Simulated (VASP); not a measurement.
Wanted: the native input for a VASP 6.6.1 run.

```
Task                   : relaxation of the atoms
Functional             : PBE
Potentials or basis    : VASP PAW PBE potentials, release 64 (V_sv, N)
Cutoff                 : 520 eV
k mesh                 : 13 × 13 × 1
Occupations            : methfessel-paxton, width 0.1 eV
Spin                   : no spin polarisation
Dipole correction      : yes
Further INCAR settings : ALGO = Normal; EDIFF = 1e-07; IBRION = 2; EDIFFG = -0.01; NSW = 90
```

The structure of VN lies in POSCAR:

```
VN
1.0
    2.9124880100      0.0000000000      0.0000000000
    0.0000000000      2.9124880100      0.0000000000
    0.0000000000      0.0000000000     28.1783200000
V N
4 4
Direct
    0.0000000000      0.0000000000      0.3903710400
    0.5000000000      0.5000000000      0.4634570100
    0.0000000000      0.0000000000      0.5365429900
    0.5000000000      0.5000000000      0.6096289600
    0.5000000000      0.5000000000      0.3903710400
    0.0000000000      0.0000000000      0.4634570100
    0.5000000000      0.5000000000      0.5365429900
    0.0000000000      0.0000000000      0.6096289600
```

The cell was built by a generator and needn't be a form met in nature.

These files were run (other wordings do the same):

INCAR

```
SYSTEM = VN
ALGO = Normal
DIPOL = 0.5 0.5 0.500
EDIFF = 1E-7
EDIFFG = -0.01
ENCUT = 520
GGA = PE
IBRION = 2
IDIPOL = 3
ISIF = 2
ISMEAR = 1
KPAR = 2
LASPH = .True.
LCHARG = .False.
LDIPOL = .True.
LREAL = .False.
LWAVE = .False.
NELM = 120
NSW = 90
PREC = Accurate
SIGMA = 0.1
```

KPOINTS

```
k-points
0
Gamma
  13 13 1
  0 0 0
```

Potentials or basis: VASP PAW PBE potentials, release 64 (V_sv, N).

Command:

```bash
$ cat potpaw_PBE.64/V_sv/POTCAR potpaw_PBE.64/N/POTCAR > POTCAR
$ mpirun -np 2 vasp_std > vasp.out
```

Results of the run:

```yaml
Energy_gained_by_relaxing: 82.4 meV/atom
Ionic_steps: 12
Largest_force_after_relaxing: 0.008 eV/Å
Band_gap_on_the_k_mesh: none (metal or under the smearing width)
```

Caveat: the run has no spin polarisation.

Wall time 15 min on 2 MPI ranks on Intel(R) Xeon(R) 6975P-C (Granite Rapids), on a shared host, peak memory 0.48 GiB a rank.
